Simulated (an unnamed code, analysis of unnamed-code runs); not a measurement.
# Mn on the Ga site in GaP: charge-transition level against experiment

Aim: the charge-transition level of the Mn on the Ga site in GaP, to be set beside the measurement. Set-up: PBE, 64-site cell, measured lattice, 420 eV, k: the single point 1/4 1/4 1/4 then 2x2x2 shifted 0.5 0.5 0.5. The model is a cell of 64 host atoms with 1 Ga taken out and 1 Mn put in. The level is the Fermi energy at which two charge states have equal formation energy, after a correction for the images of the charge. The measured lattice removes the functional's error in the volume.

**The experiment.** (0/-1) level above the valence-band top: 0.4 eV, by temperature-dependent Hall effect (quoted in “Electronic structure of transition-atom impurities in GaP”, 1985, V. A. Singh and Alex Zunger, quoting earlier work (1976)). The calculation is set beside it at the end.

Main program and level: unnamed code; plane-wave PAW DFT, PBE; relaxation of all atoms of a defect supercell.

## Step 1: The starting structure

The cell holds 64 atoms: 31 Ga, 32 P and 1 Mn. Cell: a = 10.901 Å, b = 10.901 Å, c = 10.901 Å, α = 90.0°, β = 90.0°, γ = 90.0°. It derives from GaP (space group F-43m). Nearest the centre at fractional (0.500, 0.500, 0.500): Mn57 at 0.00 Å, P16 at 2.36 Å, P61 at 2.36 Å, P23 at 2.36 Å, P38 at 2.36 Å, Ga12 at 3.85 Å, Ga19 at 3.85 Å, Ga34 at 3.85 Å.

The host's primitive cell comes from a first run (plane-wave PAW DFT, PBE; relaxation of the host's atoms at the measured cell): vectors of 3.854, 3.854 and 3.854 Å. That is 20.24 Å³ an atom. The supercell is built on it.

## Step 2: Relaxation, charge 0

Every later number rests on the structure around the defect, so the atoms are relaxed at the host's lattice first.

The input, relax0/input.yaml:

```yaml
relax:
  f_tol: 0.02
  max_steps: 80
  random_displacement: { amplitude: 0.05, seed: 779 }
crystal:
  lattice:
    - [10.901, 0.0, 0.0]
    - [0.0, 0.0, -10.901]
    - [0.0, 10.901, 0.0]
  atoms:
    - { symbol: Ga, position: [0.0, 0.0, 0.0] }
    - { symbol: Ga, position: [0.0, 0.25, 0.25] }
    - { symbol: Ga, position: [0.25, 0.0, 0.25] }
    - { symbol: Ga, position: [0.25, 0.25, 0.0] }
    - { symbol: P, position: [0.125, 0.125, 0.125] }
    - { symbol: P, position: [0.125, 0.375, 0.375] }
    - { symbol: P, position: [0.375, 0.125, 0.375] }
    - { symbol: P, position: [0.375, 0.375, 0.125] }
    - { symbol: Ga, position: [0.0, 0.0, 0.5] }
    - { symbol: Ga, position: [0.0, 0.25, 0.75] }
    - { symbol: Ga, position: [0.25, 0.0, 0.75] }
    - { symbol: Ga, position: [0.25, 0.25, 0.5] }
    - { symbol: P, position: [0.125, 0.125, 0.625] }
    - { symbol: P, position: [0.125, 0.375, 0.875] }
    - { symbol: P, position: [0.375, 0.125, 0.875] }
    - { symbol: P, position: [0.375, 0.375, 0.625] }
    - { symbol: Ga, position: [0.0, 0.5, 0.0] }
    - { symbol: Ga, position: [0.0, 0.75, 0.25] }
    - { symbol: Ga, position: [0.25, 0.5, 0.25] }
    - { symbol: Ga, position: [0.25, 0.75, 0.0] }
    - { symbol: P, position: [0.125, 0.625, 0.125] }
    - { symbol: P, position: [0.125, 0.875, 0.375] }
    - { symbol: P, position: [0.375, 0.625, 0.375] }
    - { symbol: P, position: [0.375, 0.875, 0.125] }
    - { symbol: Ga, position: [0.0, 0.5, 0.5] }
    - { symbol: Ga, position: [0.0, 0.75, 0.75] }
    - { symbol: Ga, position: [0.25, 0.5, 0.75] }
    - { symbol: Ga, position: [0.25, 0.75, 0.5] }
    - { symbol: P, position: [0.125, 0.625, 0.625] }
    - { symbol: P, position: [0.125, 0.875, 0.875] }
    - { symbol: P, position: [0.375, 0.625, 0.875] }
    - { symbol: P, position: [0.375, 0.875, 0.625] }
    - { symbol: Ga, position: [0.5, 0.0, 0.0] }
    - { symbol: Ga, position: [0.5, 0.25, 0.25] }
    - { symbol: Ga, position: [0.75, 0.0, 0.25] }
    - { symbol: Ga, position: [0.75, 0.25, 0.0] }
    - { symbol: P, position: [0.625, 0.125, 0.125] }
    - { symbol: P, position: [0.625, 0.375, 0.375] }
    - { symbol: P, position: [0.875, 0.125, 0.375] }
    - { symbol: P, position: [0.875, 0.375, 0.125] }
    - { symbol: Ga, position: [0.5, 0.0, 0.5] }
    - { symbol: Ga, position: [0.5, 0.25, 0.75] }
    - { symbol: Ga, position: [0.75, 0.0, 0.75] }
    - { symbol: Ga, position: [0.75, 0.25, 0.5] }
    - { symbol: P, position: [0.625, 0.125, 0.625] }
    - { symbol: P, position: [0.625, 0.375, 0.875] }
    - { symbol: P, position: [0.875, 0.125, 0.875] }
    - { symbol: P, position: [0.875, 0.375, 0.625] }
    - { symbol: Ga, position: [0.5, 0.5, 0.0] }
    - { symbol: Ga, position: [0.5, 0.75, 0.25] }
    - { symbol: Ga, position: [0.75, 0.5, 0.25] }
    - { symbol: Ga, position: [0.75, 0.75, 0.0] }
    - { symbol: P, position: [0.625, 0.625, 0.125] }
    - { symbol: P, position: [0.625, 0.875, 0.375] }
    - { symbol: P, position: [0.875, 0.625, 0.375] }
    - { symbol: P, position: [0.875, 0.875, 0.125] }
    - { symbol: Mn, position: [0.5, 0.5, 0.5], spin: 4.0 }
    - { symbol: Ga, position: [0.5, 0.75, 0.75] }
    - { symbol: Ga, position: [0.75, 0.5, 0.75] }
    - { symbol: Ga, position: [0.75, 0.75, 0.5] }
    - { symbol: P, position: [0.625, 0.625, 0.625] }
    - { symbol: P, position: [0.625, 0.875, 0.875] }
    - { symbol: P, position: [0.875, 0.625, 0.875] }
    - { symbol: P, position: [0.875, 0.875, 0.625] }
  host:
    repeats: [2, 2, 2]
    atoms:
      - { symbol: Ga, position: [0.0, 0.0, 0.0] }
      - { symbol: Ga, position: [0.0, 0.5, 0.5] }
      # ... 6 more atoms of the perfect host
basis:
  ecutwfc: 420
  xc_grid: 2
hamiltonian:
  xc: pbe
kpoints:
  mp_grid: { grid: [1, 1, 1], shift: [0.25, 0.25, 0.25] }
magnetization:
  spin_polarized: true
  initial_magnetization: 4
  spin_locking: { lock_magnetization: hard }
scf:
  occupations: { method: fermi_dirac, width: 0.01 }
  max_iter: 120
output:
  forces: true
  charged_corrections:
    epsilon: 10.37
    static_epsilon: 12.42
    defect_position: [0.5, 0.5, 0.5]
checkpoint:
  write: "../relax0.run"
  compress: false
  write_wavefunctions: true
  write_every: 100000
```

The run is started by

```
$ dft run input.yaml --threads 4 --pin off --max-ram 14131MiB --backend cpu --events-out ev --progress --plain --runs-dir out
```

Numbers of over 12 decimals in the logs are rounded to 6 here.

The program printed:

```text
[... repeated set-up lines and file paths are left out, and long positions are rounded to six places ...]
Engine: dft, aarch64-unknown-linux-gnu
Pseudopotentials: kind: paw
Pseudopotential: Ga, paw, valence charge 13, recommended cutoff 420 eV (normal), Ga.paw
Pseudopotential: P, paw, valence charge 5, recommended cutoff 420 eV (normal), P.paw
Pseudopotential: Mn, paw, valence charge 15, recommended cutoff 420 eV (normal), Mn.paw
Functional definition: PBE
  parameter kappa = 0.804
  parameter beta = 0.066725
  exchange = pbe_x(kappa = kappa, mu = beta*pi^2/3)
  correlation = pbe_c(beta = beta)
Crystal: 64 atoms, lattice volume = 1295.385 Å³
Basis set: ecut = 420 eV, 25341 PW (Γ), exchange–correlation on 150×150×150 points (8 copies of the dense FFT grid, shifted against one another)
Bands: 355, of which v1, the nominal top of the filled ones, is band 289 counted from 1 (288 counted from 0)
Symmetry: 1 space group operations
k-points: 1
Non-local potential: Ga, projectors of the file, l = 0: 2, l = 1: 2, l = 2: 3, l = 3: 1
Non-local potential: P, projectors of the file, l = 0: 2, l = 1: 2, l = 2: 2
Non-local potential: Mn, projectors of the file, l = 0: 3, l = 1: 2, l = 2: 3, l = 3: 1
PAW form: soft (Blöchl's): semilocal exchange-correlation on the pseudo side does not see the compensation charge
PAW one-centre angular grid: Ga, 590 points (default); XC on 64 Gauss nodes
PAW one-centre angular grid: P, 110 points (default); XC on 64 Gauss nodes
PAW one-centre angular grid: Mn, 590 points (default); XC on 64 Gauss nodes
Initial density: superposition of atomic densities (chi_scale 0.1, normalization cell, long waves kept (reshape's long-wave potential 0.20 eV rms))
Starting moments: Σ|m| = 4 μB on 1 of 64 sites
Initial wavefunctions: pseudopotential atomic-orbital guess
Functional: x = pbe(κ = 0.804, μ = 0.219515), c = pbe(β = 0.066725)
SCF iter   1: F=—  HF=-145388.232359 eV  |F-HF|=—  |Δ(HF+E_count)|=         —  Δρ=2.62e-2 (↑2.62e-2 ↓2.43e-2)  dr2=5.03e1  dr2_m=1.23e-1  M=4.000 μB ∫|m|=5.006 μB  β_m=0.30  ethr=3.10e-3  ⟨swp⟩=7.5  Hψ=2881  notcnv=0  defer=1
preconditioner: auto → Resta (q_TF=auto, 2.385 Å⁻¹)  ε∞=4.5  [insulator: Δε(μ)=0.038 eV  Ē_g=13.125 eV  σ=0.010 eV  W_gap=0.74  n_scr=304 (ndim 8)  ℏωp=24.6 eV  f_vac=0.000  D(μ)=22.31/eV (n_scr^D=122)  ε∞_Penn≈4.5]
spin=Collinear: Resta preconditioning applied to the charge; magnetization (m = ρ↑ − ρ↓) channel mixes plain (no charge-response kernel on spin).
SCF iter   2: F=—  HF=-145382.515962 eV  |F-HF|=—  |Δ(HF+E_count)|=    5.72e0  Δρ=1.68e-2 (↑1.63e-2 ↓1.68e-2)  dr2=1.65e1  dr2_m=2.47e-2  M=4.000 μB ∫|m|=4.715 μB  β_m=0.46  ethr=3.10e-3  ⟨swp⟩=3.0  Hψ=1416  notcnv=0  defer=122
SCF iter   3: F=—  HF=-145379.370856 eV  |F-HF|=—  |Δ(HF+E_count)|=    3.15e0  Δρ=7.87e-3 (↑7.87e-3 ↓7.59e-3)  dr2=3.13e0  dr2_m=1.16e-2  M=4.000 μB ∫|m|=4.687 μB  β_m=0.52  ethr=2.85e-3  ⟨swp⟩=2.5  Hψ=920  notcnv=0  defer=122
SCF iter   4: F=—  HF=-145379.103028 eV  |F-HF|=—  |Δ(HF+E_count)|=   2.68e-1  Δρ=3.48e-3 (↑3.48e-3 ↓2.56e-3)  dr2=9.69e-1  dr2_m=1.06e-2  M=4.000 μB ∫|m|=4.678 μB  β_m=0.65  ethr=5.42e-4  ⟨swp⟩=3.5  Hψ=1373  notcnv=0  defer=118
SCF iter   5: F=—  HF=-145379.149972 eV  |F-HF|=—  |Δ(HF+E_count)|=   4.69e-2  Δρ=1.37e-3 (↑1.37e-3 ↓1.30e-3)  dr2=2.14e-1  dr2_m=4.17e-4  M=4.000 μB ∫|m|=4.690 μB  β_m=0.57  ethr=1.68e-4  ⟨swp⟩=3.0  Hψ=1417  notcnv=0  defer=118
SCF iter   6: F=—  HF=-145379.128120 eV  |F-HF|=—  |Δ(HF+E_count)|=         —  Δρ=7.58e-4 (↑7.58e-4 ↓5.72e-4)  dr2=5.24e-2  dr2_m=5.92e-4  M=4.000 μB ∫|m|=4.702 μB  β_m=0.57  ethr=3.69e-5  ⟨swp⟩=2.5  Hψ=1297  notcnv=0  defer=118
SCF iter   7: F=—  HF=-145379.137348 eV  |F-HF|=—  |Δ(HF+E_count)|=   9.23e-3  Δρ=5.17e-4 (↑5.17e-4 ↓4.07e-4)  dr2=2.47e-2  dr2_m=2.25e-4  M=4.000 μB ∫|m|=4.702 μB  β_m=0.71  ethr=9.06e-6  ⟨swp⟩=2.5  Hψ=728  notcnv=0  defer=118
SCF iter   8: F=—  HF=-145379.145037 eV  |F-HF|=—  |Δ(HF+E_count)|=   7.69e-3  Δρ=2.35e-4 (↑2.35e-4 ↓1.21e-4)  dr2=3.11e-3  dr2_m=1.22e-4  M=4.000 μB ∫|m|=4.700 μB  β_m=0.89  ethr=4.28e-6  ⟨swp⟩=2.5  Hψ=1309  notcnv=0  defer=118
SCF iter   9: F=—  HF=-145379.145272 eV  |F-HF|=—  |Δ(HF+E_count)|=   2.35e-4  Δρ=9.89e-5 (↑7.78e-5 ↓9.89e-5)  dr2=1.17e-3  dr2_m=3.75e-6  M=4.000 μB ∫|m|=4.702 μB  β_m=0.95  ethr=5.38e-7  ⟨swp⟩=2.0  Hψ=1301  notcnv=0  defer=118
SCF iter  10: F=—  HF=-145379.145258 eV  |F-HF|=—  |Δ(HF+E_count)|=   1.37e-5  Δρ=6.79e-5 (↑6.79e-5 ↓3.57e-5)  dr2=1.69e-4  dr2_m=1.28e-5  M=4.000 μB ∫|m|=4.704 μB  β_m=0.92  ethr=2.02e-7  ⟨swp⟩=2.0  Hψ=1298  notcnv=0  defer=118
SCF iter  11: F=—  HF=-145379.145275 eV  |F-HF|=—  |Δ(HF+E_count)|=   1.69e-5  Δρ=5.59e-5 (↑5.59e-5 ↓3.01e-5)  dr2=1.20e-4  dr2_m=8.29e-6  M=4.000 μB ∫|m|=4.704 μB  β_m=0.85  ethr=2.93e-8  ⟨swp⟩=2.0  Hψ=1285  notcnv=0  defer=118
SCF iter  12: F=—  HF=-145379.145265 eV  |F-HF|=—  |Δ(HF+E_count)|=   1.00e-5  Δρ=4.85e-5 (↑4.85e-5 ↓1.73e-5)  dr2=9.03e-5  dr2_m=5.29e-6  M=4.000 μB ∫|m|=4.704 μB  β_m=0.93  ethr=2.08e-8  ⟨swp⟩=2.0  Hψ=1294  notcnv=0  defer=118
SCF iter  13: F=—  HF=-145379.145269 eV  |F-HF|=—  |Δ(HF+E_count)|=   3.76e-6  Δρ=2.20e-5 (↑2.20e-5 ↓1.28e-5)  dr2=2.34e-5  dr2_m=1.02e-6  M=4.000 μB ∫|m|=4.705 μB  β_m=0.78  ethr=1.56e-8  ⟨swp⟩=2.0  Hψ=1294  notcnv=0  defer=118
SCF iter  14: F=-145379.145252 eV  HF=-145379.145261 eV  |F-HF|=9.64e-6  |Δ(HF+E_count)|=   7.32e-6  Δρ=2.23e-5 (↑2.23e-5 ↓9.46e-6)  dr2=8.09e-6  dr2_m=1.55e-6  M=4.000 μB ∫|m|=4.705 μB  ethr=1.73e-9  ⟨swp⟩=3.0  Hψ=2693  notcnv=0
SCF 1 converged in 14 iterations: F = -145379.145252 eV  dr2 = 8.09e-6
  greatest PAW one-centre occupation: 1.002 electrons in one spin orbital (limit 2), on the Mn atom at site 56 (counted from 0), in its partial waves of l = 1
relax step   1: F+E_penalty+E_count = -145379.14525180 eV  Δ(F+E_penalty+E_count) = +0.000e0 eV  max|allowed force component| = 1.051e0 eV/Å  Δτ_max = 0.0000 Å  (14 SCF iters, dr2 threshold 1.00e-5 eV, accepted)
[... the SCF cycles and remarks between the steps are left out from here to the last step ...]
relax step   2: F+E_penalty+E_count = -145379.87710853 eV  Δ(F+E_penalty+E_count) = -7.319e-1 eV  max|allowed force component| = 3.174e-1 eV/Å  Δτ_max = 0.0643 Å  (9 SCF iters, dr2 threshold 6.91e-5 eV, accepted)
relax step   3: F+E_penalty+E_count = -145379.97606105 eV  Δ(F+E_penalty+E_count) = -9.895e-2 eV  max|allowed force component| = 1.172e-1 eV/Å  Δτ_max = 0.0804 Å  (9 SCF iters, dr2 threshold 6.30e-6 eV, accepted)
relax step   4: F+E_penalty+E_count = -145379.97306414 eV  Δ(F+E_penalty+E_count) = +2.997e-3 eV  max|allowed force component| = 2.634e-1 eV/Å  Δτ_max = 0.0814 Å  (8 SCF iters, dr2 threshold 1.25e-6 eV, rejected (line search))
relax step   5: F+E_penalty+E_count = -145379.98863043 eV  Δ(F+E_penalty+E_count) = -1.257e-2 eV  max|allowed force component| = 3.061e-2 eV/Å  Δτ_max = 0.0395 Å  (8 SCF iters, accepted)
SCF iter   1: F=—  HF=-145379.990039 eV  |F-HF|=—  |Δ(HF+E_count)|=         —  Δρ=2.14e-4 (↑2.14e-4 ↓1.61e-4)  dr2=8.45e-4  dr2_m=1.29e-4  M=4.000 μB ∫|m|=4.702 μB  β_m=0.65  ethr=1.25e-6  ⟨swp⟩=6.5  Hψ=2201  notcnv=0  defer=118
SCF iter   2: F=—  HF=-145379.988989 eV  |F-HF|=—  |Δ(HF+E_count)|=   1.05e-3  Δρ=7.69e-5 (↑7.69e-5 ↓6.70e-5)  dr2=1.23e-4  dr2_m=1.43e-5  M=4.000 μB ∫|m|=4.702 μB  β_m=0.63  ethr=1.46e-7  ⟨swp⟩=2.0  Hψ=1400  notcnv=0  defer=118
SCF iter   3: F=—  HF=-145379.989000 eV  |F-HF|=—  |Δ(HF+E_count)|=   1.10e-5  Δρ=4.15e-5 (↑4.15e-5 ↓1.87e-5)  dr2=2.04e-5  dr2_m=6.61e-6  M=4.000 μB ∫|m|=4.701 μB  β_m=0.61  ethr=2.13e-8  ⟨swp⟩=2.5  Hψ=1296  notcnv=0  defer=118
SCF iter   4: F=—  HF=-145379.988997 eV  |F-HF|=—  |Δ(HF+E_count)|=   3.36e-6  Δρ=8.52e-6 (↑7.79e-6 ↓8.52e-6)  dr2=2.80e-6  dr2_m=1.47e-7  M=4.000 μB ∫|m|=4.701 μB  β_m=0.67  ethr=3.52e-9  ⟨swp⟩=2.5  Hψ=1295  notcnv=0  defer=118
SCF iter   5: F=—  HF=-145379.988998 eV  |F-HF|=—  |Δ(HF+E_count)|=   1.44e-6  Δρ=6.46e-6 (↑6.46e-6 ↓3.84e-6)  dr2=3.30e-7  dr2_m=2.22e-7  M=4.000 μB ∫|m|=4.701 μB  β_m=0.76  ethr=4.85e-10  ⟨swp⟩=3.0  Hψ=1393  notcnv=0  defer=118
SCF iter   6: F=—  HF=-145379.988998 eV  |F-HF|=—  |Δ(HF+E_count)|=   1.30e-7  Δρ=1.98e-6 (↑1.98e-6 ↓1.38e-6)  dr2=7.65e-8  dr2_m=2.39e-8  M=4.000 μB ∫|m|=4.701 μB  β_m=0.88  ethr=5.70e-11  ⟨swp⟩=3.0  Hψ=1383  notcnv=0  defer=118
SCF iter   7: F=-145379.988998 eV  HF=-145379.988998 eV  |F-HF|=5.27e-8  |Δ(HF+E_count)|=   2.23e-8  Δρ=1.28e-6 (↑1.28e-6 ↓5.89e-7)  dr2=5.22e-8  dr2_m=1.77e-9  M=4.000 μB ∫|m|=4.701 μB  ethr=1.32e-11  ⟨swp⟩=2.0  Hψ=2369  notcnv=0
SCF 6 converged in 7 iterations: F = -145379.988998 eV  dr2 = 5.22e-8
relax step   6: F+E_penalty+E_count = -145379.98899807 eV  Δ(F+E_penalty+E_count) = -3.676e-4 eV  max|allowed force component| = 1.920e-2 eV/Å  Δτ_max = 0.0096 Å  (7 SCF iters, accepted)
NSCF: frozen V_eff on 1 k-points
the band table was solved once a step of the walk had ended and its energy, with any forces and stress, was formed, with the checks that follow a solve (2657 applications of the Hamiltonian). They found nothing against the state; [...]
SCF converged after 7 iterations
Stability checked in part: among states of this total moment the steps that led to this state did not find it unstable. No probe was made; neither looks for a lower state of another moment (fixed_total_moment; see scf.lower_state_search)
Magnetization: 4.0000 μB (291.0000 up, 287.0000 down)
Absolute magnetization: 4.6998 μB (∫|ρ↑−ρ↓|, with the PAW one-centre terms)
Spin contamination: 0.2762 ħ² per cell (⟨S²⟩ above its minimum at these occupations)
Per-site moments (μB) at R_I (Å): [(-0.00046333, 0.972193), (0.000705865, 0.971592), (0.000623962, 0.971601), [... 61 left out ...]
Free energy (F): -145379.988998 eV
Harris-Foulkes:  -145379.988998 eV  (|F-HF|=5.27e-8)
Internal energy: -145379.988515 eV  (E = F + TS)
E sigma→0 (E₀):  -145379.988756 eV
Entropy (-TS):   -0.000483 eV (-0.008 meV/atom)
Fermi energy:    7.357405 (↑ 7.357405, ↓ 7.477066) eV
--- Per-component energies (eV) ---
  E_band       = -2144.857554
  E_kinetic    = 6145.148544
  E_local      = -70954.903374  (includes V_loc(G=0)·N_el)
  E_nonlocal   = 14502.518887
  E_hartree    = 32675.273046
  E_xc         = -4227.375230
  E_vxc        = -3893.413518  (∫ρ·V_xc dr)
  E_paw        = -81179.328190  (= ΣΔE_a)
  E_vpaw       = -13294.765310  (= ΣTr[D̂ρ^β])
  E_aug_tail   = -0.003230  (compensation charges beyond the density's cutoff)
  E_ewald      = -42341.318967
  E_smearing   = -0.000483  (= −TS)
  E_closure    = -0.000000  (closes the sum)
  Σ components = -145379.988998   (vs F -145379.988998, Δ=0.00e0)
--- Forces (eV/Å), atoms counted from 1 ---
  atom   1  Ga    -0.00133925     0.00005567    -0.00092146
  atom   2  Ga     0.00012829     0.00042311    -0.00086473
  [... 9 atoms left out ...]
  atom  12  Ga     0.00222415    -0.00038056    -0.00174762
  [... 3 atoms left out ...]
  atom  16  P      0.01708053     0.00489547     0.01581983
  [... 6 atoms left out ...]
  atom  23  P      0.01919982    -0.01326200    -0.00086705
  [... 4 atoms left out ...]
  atom  28  Ga    -0.00404752     0.00153569    -0.00119239
  [... 9 atoms left out ...]
  atom  38  P     -0.00141330     0.00214644    -0.00192243
  [... 5 atoms left out ...]
  atom  44  Ga    -0.00086809     0.00159397     0.00190575
  [... 5 atoms left out ...]
  atom  50  Ga    -0.00955829     0.00236118    -0.00091329
  atom  51  Ga    -0.00424955     0.00256495    -0.00837733
  [... 5 atoms left out ...]
  atom  57  Mn    -0.00792452    -0.00908943    -0.00262798
  [... 3 atoms left out ...]
  atom  61  P      0.00532421     0.00131563     0.00002463
  [... 3 atoms left out ...]
  max |Σ_I F_I| component: 1.43e-5 eV/Å
--- Band table (eV) ---
  k-point 0 ↑: bands = ["-73.7324", "-42.5413", "-42.4705", "-42.4193", [... 347 left out ...] "12.0204", "12.0292", "12.0563", "12.0597"]
  k-point 0 ↓: bands = ["-70.0042", "-39.0144", "-38.8558", "-38.5978", [... 347 left out ...] "12.0390", "12.0498", "12.1023", "12.1098"]
--- Relaxed structure (6 steps of the walk, 5 accepted, 0 SCFs on fresh bases) ---
  F+E_penalty+E_count = -145379.98899807 eV   max|allowed force component| = 1.920e-2 eV/Å
  atoms:
    - { symbol: Ga, position: [0.000868, 0.000445, -0.000239] }
    - { symbol: Ga, position: [0.001137, 0.249828, 0.248938] }
    [... 9 atoms left out ...]
    - { symbol: Ga, position: [0.249959, 0.249916, 0.499002] }
    [... 3 atoms left out ...]
    - { symbol: P, position: [0.375195, 0.378264, 0.619839] }
    [... 6 atoms left out ...]
    - { symbol: P, position: [0.372424, 0.623536, 0.380030] }
    [... 4 atoms left out ...]
    - { symbol: Ga, position: [0.248996, 0.752384, 0.500432] }
    [... 9 atoms left out ...]
    - { symbol: P, position: [0.625683, 0.373226, 0.377712] }
    [... 5 atoms left out ...]
    - { symbol: Ga, position: [0.753299, 0.249009, 0.499015] }
    [... 5 atoms left out ...]
    - { symbol: Ga, position: [0.501052, 0.748038, 0.253005] }
    - { symbol: Ga, position: [0.750679, 0.499442, 0.251400] }
    [... 5 atoms left out ...]
    - { symbol: Mn, position: [0.500322, 0.498723, 0.496047] }
    [... 3 atoms left out ...]
    - { symbol: P, position: [0.622483, 0.622402, 0.621457] }
    [... 3 atoms left out ...]
```

The job ended after 6.5 min (4 threads of Arm Neoverse V2, shared host; peak memory 4.7 GiB).

The steps of the relaxation:

```
step  energy less that of the first step (eV)  largest force component (eV/Å)
   1                                   0.0000                          1.0514
   2                                  -0.7319                          0.3174
   3                                  -0.8308                          0.1172
   4                                  -0.8278                          0.2634
   5                                  -0.8434                          0.0306
   6                                  -0.8437                          0.0192
```

Relaxation step 4 was tried and not accepted.

The atoms that moved most (Å, from the sites as typed, ahead of the random displacement, the mean shift of all atoms taken out):

```
atom      dx      dy      dz  length
 P23  -0.036   0.059   0.019   0.071
 P16  -0.006  -0.052  -0.032   0.062
 P61  -0.035  -0.035   0.032   0.059
Ga42   0.018  -0.033  -0.029   0.047
Ga50   0.004   0.037   0.025   0.044
Mn57  -0.004  -0.039   0.017   0.043
 P38   0.000   0.033   0.023   0.040
Ga44   0.028  -0.007   0.014   0.032
```

Neighbours of Mn57 at the end:

```csv
atom,distance (Å)
P23,2.323
P38,2.324
P16,2.325
P61,2.337
Ga50,3.795
Ga34,3.808
Ga51,3.816
Ga19,3.820
Ga42,3.826
Ga12,3.848
Ga27,3.863
Ga60,3.864
Ga59,3.869
Ga44,3.875
Ga58,3.876
```

Numbers from this step:

```yaml
free_energy: -145379.9890 eV
total_moment: 4 μB
integral_of_the_absolute_spin_density: 4.700 μB
spin_contamination: 0.2762
```

The relaxation ends 13 meV an atom lower than the displaced start, with a largest force component of 0.019 eV/Å.

(Part 1 of 2 ends here.)

[Logs are printed without paths, hosts, clocks, repeated set-up lines and the standing remarks that a program may print on its own settings, such as how far it seeks lower states.]

[Hosts, paths, dates, database ids (printed as entryN), source tags and the programs' standing remarks are cut or masked in the printed files.]

[For some hosts the program warned that the k-mesh of the response run may be too coarse for force constants and the static dielectric constant; such warnings are not shown here.]
